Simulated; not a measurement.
An input:

```yaml
crystal:
  lattice:
    - [2.88576798, 0.0, 0.0]
    - [-1.44288399, 2.4991483801, 0.0]
    - [0.0, 0.0, 5.1280634899]
  atoms:
    - { symbol: Ta, position: [0.3333333333, 0.6666666667, 0.25] }
    - { symbol: Ta, position: [0.6666666667, 0.3333333333, 0.75] }
hamiltonian:
  xc: r2scan
  pseudopotentials:
    kind: paw
    paw:
      Ta: "pseudopotentials/Ta.paw"
basis:
  ecutwfc: 500
  fft_grid_basis: typed
kpoints:
  mp_grid: { grid: [21, 21, 10], shift: [0, 0, 0] }
magnetization:
  spin_polarized: false
scf:
  occupations: { method: fermi_dirac, width: 0.1 }
```

and its output:

```
Engine: dft, x86_64-unknown-linux-gnu
Pseudopotentials: kind: paw
Pseudopotential: Ta, paw, valence charge 13, recommended cutoff 500 eV (meta_gga) 
Functional definition: r2SCAN
  parameter k0 = 0.174
  parameter k1 = 0.065
  parameter a1 = 4.9479
  exchange = r2scan_x(k0 = k0, k1 = k1, a1 = a1)
  correlation = r2scan_c
Crystal: 2 atoms, lattice volume = 36.983 Å³
Basis set: ecut = 500 eV, 931 PW (Γ), exchange–correlation on 96×96×160 points (64 copies of the dense FFT grid, shifted against one another)
Bands: 17, of which v1, the nominal top of the filled ones, is band 13 counted from 1 (12 counted from 0)
Symmetry: 24 space group operations
Space group: P63/mmc (ITA 194), of the structure as read, at distance tolerance 3.3e-5 Å
k-points: 288 of 4410
Non-local potential: Ta, projectors of the file, l = 0: 3, l = 1: 2, l = 2: 2, l = 3: 1
PAW form: soft (Blöchl's): semilocal exchange-correlation on the pseudo side does not see the compensation charge
PAW frozen core: Ta, regenerated for the run's functional (the file was generated under x = pbe(κ = 0.804, μ = 0.2195149727645171), c = pbe(β = 0.06672455060314922))
PAW one-centre angular grid: Ta, 590 points (default); XC on 160 Gauss nodes
Initial density: superposition of atomic densities (neutral atoms: chi_scale 0, normalization atom), corrected by the library's trained network
Initial wavefunctions: pseudopotential atomic-orbital guess
Functional: x = r2scan, c = r2scan; τ floored in thin density (d = 2e-4 eV/Å³)
SCF iter   1: F=—  HF=-19888.034958 eV  |F-HF|=—  |Δ(HF+E_count)|=         —  Δρ=8.42e-3  dr2=1.23e-2  dr2_τ=3.13e-2  ethr=1.77e-3  ⟨swp⟩=5.4  Hψ=23810  notcnv=0
SCF iter   2: F=—  HF=-19888.066105 eV  |F-HF|=—  |Δ(HF+E_count)|=   3.11e-2  Δρ=5.43e-3  dr2=5.09e-3  dr2_τ=5.44e-4  ethr=4.72e-5  ⟨swp⟩=2.1  Hψ=8912  notcnv=0
SCF iter   3: F=—  HF=-19888.067589 eV  |F-HF|=—  |Δ(HF+E_count)|=   1.48e-3  Δρ=6.73e-4  dr2=1.05e-4  dr2_τ=2.82e-5  ethr=1.96e-5  ⟨swp⟩=2.0  Hψ=6383  notcnv=0
SCF iter   4: F=—  HF=-19888.067625 eV  |F-HF|=—  |Δ(HF+E_count)|=   3.60e-5  Δρ=2.73e-4  dr2=1.98e-5  dr2_τ=1.15e-6  ethr=4.04e-7  ⟨swp⟩=2.7  Hψ=8381  notcnv=0
SCF iter   5: F=—  HF=-19888.067630 eV  |F-HF|=—  |Δ(HF+E_count)|=   5.31e-6  Δρ=5.50e-5  dr2=6.53e-7  dr2_τ=7.34e-8  ethr=7.63e-8  ⟨swp⟩=2.6  Hψ=6422  notcnv=0
SCF iter   6: F=-19888.067630 eV  HF=-19888.067630 eV  |F-HF|=4.47e-8  |Δ(HF+E_count)|=   3.69e-7  Δρ=1.71e-5  dr2=5.26e-8  dr2_τ=6.91e-9  ethr=3.85e-10  ⟨swp⟩=3.0  Hψ=10627  notcnv=0
SCF 1 converged in 6 iterations: F = -19888.067630 eV  dr2 = 5.26e-8
SCF converged after 6 iterations
Free energy (F): -19888.067630 eV
Harris-Foulkes:  -19888.067630 eV  (|F-HF|=4.47e-8)
Internal energy: -19887.986433 eV  (E = F + TS)
E sigma→0 (E₀):  -19888.027032 eV
Entropy (-TS):   -0.081197 eV (-40.599 meV/atom)
Fermi energy:    18.402207 eV
--- Per-component energies (eV) ---
  E_band       = -246.217632
  E_kinetic    = 733.157621
  E_local      = -1133.057869  (includes V_loc(G=0)·N_el)
  E_nonlocal   = 29.830417
  E_hartree    = 392.686257
  E_xc         = -408.308058
  E_vxc        = -443.419971  (∫ρ·V_xc dr)
  E_paw        = -16845.737614  (= ΣΔE_a)
  E_vpaw       = -240.520322  (= ΣTr[D̂ρ^β])
  E_aug_tail   = 0.000159  (compensation charges beyond the density's cutoff)
  E_vtau       = 22.421081  (kinetic-family band-sum trace: ∫τ·v_τ [+ j·A + Jᵃ·Aᵃ] dr)
  E_ewald      = -2655.044786
  E_core_change = -1.512561  (= ΣΔE_core)
  E_smearing   = -0.081197  (= −TS)
  E_closure    = 0.000000  (closes the sum)
  Σ components = -19888.067630   (vs F -19888.067630, Δ=0.00e0)
```

Command:

```sh
dft run input.yaml --threads 1 --pin off --max-ram 3584MiB --backend cpu --events-out ev --progress --plain --runs-dir out
```

On 1 thread of Intel(R) Xeon(R) Platinum 8259CL CPU @ 2.50GHz (Skylake/Cascade Lake) (shared host) this took about 21 s of wall time and 20 s of CPU time.
